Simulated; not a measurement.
Co, omega (AlB2-type): geometry optimisation

All numbers below come from an electronic-structure code, DFT, RPBE, plane waves (420 eV) with PAW, scalar-relativistic. (PAW data from PBE, frozen cores regenerated.)

k-point mesh 9×9×13, Fermi-Dirac smearing 0.1 eV, no spin polarisation. Cell and atoms relax.

Starting structure:

```yaml
crystal:
  lattice:
    - [3.97014, 0.00000, 0.00000]
    - [-1.98507, 3.43825, 0.00000]
    - [0.00000, 0.00000, 2.43370]
  atoms:
    - { symbol: Co, position: [0.00000, 0.00000, 0.00000] }
    - { symbol: Co, position: [0.33333, 0.66667, 0.50000] }
    - { symbol: Co, position: [0.66667, 0.33333, 0.50000] }
```

Q: What cell does the relaxation end in?

A: P6/mmm with a = 3.941 Å, c = 2.417 Å (c/a = 0.613); 10.83 Å³ per atom against 11.07 at the start (-2.2 %).

Q: How much energy does the relaxation gain?

A: 3.5 meV per atom.

Path of the relaxation (the plane waves are chosen anew near the end, which can shift the energy a little):

```
step  E − E(final) (meV/atom)  V (Å³/atom)  P (GPa)  max force (eV/Å)
   0                     3.48       11.074    -4.55             0.000
   1                     0.55       10.938    -2.04             0.000
   2                    -0.21       10.830     0.09             0.000
   3                    -0.21       10.835     0.00             0.000
   4                     0.00       10.835    -0.01             0.000
```

Spin polarisation is off here; a magnetic state may lie lower.

Cost: the RPBE relaxation behind this (3 atoms in its input) took 14 s on 2 threads (processor not recorded). The program was a development build.
